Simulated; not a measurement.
Computed with an electronic-structure code, DFT PBE, scalar-relativistic, plane waves, PAW. All cells share a 420 eV cutoff and Γ-centred k meshes spaced at most about 0.3 Å⁻¹ (about 0.25 or finer for metals, 2π included). Collinear spin in cells that started with moments and kept them past the coarse steps, no spin elsewhere.

All energies are static (0 K, no zero-point motion).

Two relaxed structures of EuSiF:

1. (site moments Eu 6.7 μB) Space group P-6m2 (No. 187), hexagonal, a = 4.479 Å, c = 3.454 Å. Around Eu lie 6 F at 3.11 Å, 6 Si at 3.11 Å and 2 Eu at 3.45 Å; Si has 3 F at 2.59 Å and 6 Eu at 3.11 Å; F has 3 Si at 2.59 Å and 6 Eu at 3.11 Å.

2. (site moments Eu 6.8; Si 0.3 μB) Space group P-6m2 (No. 187), hexagonal, a = 4.961 Å, c = 3.011 Å. Around Eu lie 3 Si at 2.86 Å, 2 Eu at 3.01 Å and 6 F at 3.24 Å; around Si lie 3 Eu at 2.86 Å, 2 Si at 3.01 Å and 6 F at 3.24 Å; around F lie 2 F at 3.01 Å, 6 Si at 3.24 Å and 6 Eu at 3.24 Å.

Question: Which form is favoured at zero pressure, and by what margin per atom?

Answer: Cell 1 is lower, by 0.44 eV/atom. Cell 1 has space group P-6m2 (No. 187), 20.0 Å³/atom and no gap on its mesh; cell 2 has space group P-6m2 (No. 187), 21.4 Å³/atom and no gap. The shortest distance is 2.59 Å (Si–F) in cell 1 and 2.86 Å (Eu–Si) in cell 2. The denser one is the lower, and pressure would at first widen the difference. Both come from invented guesses. A third cell relaxed alike, in P6_3mc, lies 0.30 eV/atom below the lower of the two.

The 4f shell of Eu is treated without a Hubbard U, which places its levels poorly. The magnetic state reached may not be the lowest. Cells relaxed within their symmetry can be saddle points. Some structure types and database cells were kept out of the candidates from the start, so a known form may be missing.

Run times: 3 of the runs behind this (PBE cell relaxation; inputs of 3 to 6 atoms) took 3.1 to 4.9 min of wall time each, on one thread of Intel Xeon 6975P-C (Granite Rapids). Launch command: `dft run input.yaml --threads 1 --pin off --max-ram 2560MiB --backend cpu --events-out ev --progress --plain --runs-dir out`. The hosts were shared, so the times are rough. The program was a development build.
